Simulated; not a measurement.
An input (plane waves, PAW) for OsI₃ in the ReO3-type structure that has something wrong with it:

```yaml
crystal:
  lattice:
    - [5.5370319512, 0.0, 0.0]
    - [0.0, 5.5370319512, 0.0]
    - [0.0, 0.0, 5.5370319512]
  atoms:
    - { symbol: Os, position: [0.0, 0.0, 0.0], spin: 1.0 }
    - { symbol: I, position: [0.5, 0.0, 0.0] }
    - { symbol: I, position: [0.0, 0.0, 0.5] }
    - { symbol: I, position: [0.0, 0.5, 0.0] }
basis:
  ecutwfc: 420
  ecutrho_ratio: 4
kpoints:
  mp_grid: { grid: [6, 6, 6] }
hamiltonian:
  xc: pbe
  hubbard: { sites: [{ species: Os, l: d, u_eff: 2.0 }] }
scf:
  max_iter: 60
output:
  forces: true
  stress: true
magnetization:
  spin_polarized: true
```

Launched as:
```sh
dft run input.yaml --threads 2 --pin off --max-ram 2662MiB --backend cpu --events-out ev --progress --plain --runs-dir out
```

Question: What is wrong with it?

Answer: No occupation method. Against the sound input: scf.occupations: {"method": "gaussian", "width": 0.05} → null (the cap on iterations is only a precaution).

What the program printed:

```
Error: YAML parse error: `scf.occupations.method` is required: fixed only where the cell keeps a band gap throughout the run, explicit beside scf.occupations.values (under evaluate: without them), else a smearing such as fermi_dirac (scf.occupations.width is optional; its entry in the input reference gives the default)
```

The input was refused before any iteration. It ran for 0.02 s on 2 threads of Arm Neoverse V2 (shared host), peak memory 0.023 GiB. The run before the change (PBE+U (U_eff = 2 eV on Os 5d), 420 eV, 6×6×6 mesh) gave:

```tsv
run	P (GPa)	gap on the mesh (eV)	cell moment (μB)	largest force component (eV/Å)
sound	0.0	metal	2.63	0.000
```

The two runs also differ in their start: the sound one had the moments 1.94, 0.00, 0.00, 0.00 μB typed, and went on from the state of an earlier run.

The start was a prototype's sites filled with these elements, not a measured cell. The ideal cubic cell shuts out tilts of the octahedra, which such structures often take.

Of that run: With a Hubbard U or exact exchange the result depends on the state in which the open shell ends, and a lower one can't be excluded. The program warned that the potential is rough where the density is thin (voids or gaps), so long spacings are poorly fixed.
